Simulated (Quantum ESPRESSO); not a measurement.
Moving the Hubbard U on Pd d in PdTe

The structure is cubic, space group Pm-3m (No. 221). Conventional cell: a = 3.631 Å, b = 3.631 Å, c = 3.631 Å, α = 90.00°, β = 90.00°, γ = 90.00°. Pd (site symmetry m-3m) has 8 Te at 3.14 Å as nearest neighbours. Around Te (site symmetry m-3m) lie 8 Pd at 3.14 Å.

Measurements of this composition are mostly on another form, of space group No. 194.

Kept alike: task single point; functional PBE; k mesh 7 × 7 × 7; occupations fermi-dirac, width 0.05 eV; no spin polarisation. Program: Quantum ESPRESSO, SSSP 1.3 efficiency PBE, cutoff 816 eV. The mesh is that of the run's cell of 2 atoms. No spin-orbit coupling.

```csv
"Hubbard U on Pd d, U (eV)",pressure (GPa)
0,-10.43
1,-10.29
2,-10.11
3,-9.92
4,-9.69
5,-9.42
6,-9.13
8,-8.42
```

Pressure is positive in compression; the values hold the error of the finite cutoff, so their zero can differ a little from the energy's minimum. U acts here on a shell without spin polarisation. For a metal such a mesh leaves the last digits unconverged. How U acts hangs on the program's projectors.

What does the Hubbard U on Pd d change here?

The pressure rises from -10.43 to -8.42 GPa between 0 and 8 eV. U localises the shell and weakens its bonds, so the cell pushes outwards.

The pressure stays negative at every U, so the cell is under tension and would shrink if released. U weakens this inward pull but never turns it into an outward push. The rise is monotonic and steepens towards large U, yet even at 8 eV most of the tension remains. It therefore stems mainly from a cell too large for this functional, in keeping with Pd–Te contacts that are long for a covalent bond.

The Pd d shell is nearly full, and its bonding with Te comes from mixing between Pd d and Te p states, which leaves the d orbitals fractionally occupied. The Hubbard term penalises such occupations. Compression strengthens the mixing and probably raises that penalty, which would give the positive contribution to the pressure seen here. This suggests a moderate correction to p–d covalency rather than a change in the type of bonding. Without the compressibility at each U, the shift in pressure can't be turned into a change of equilibrium lattice constant.

Wall time of the runs with 2 atoms in the input: PBE single point, 17 s; PBE+U single point (7 runs), 19 to 23 s each. They ran on one thread of Arm Neoverse V2. Launch command of the longest: `OMP_NUM_THREADS=1 pw.x -in pw.in > pw.out`. This isn't a like-for-like benchmark. The hosts were shared with other jobs, which can slow a run. Quantum ESPRESSO was version 7.5.
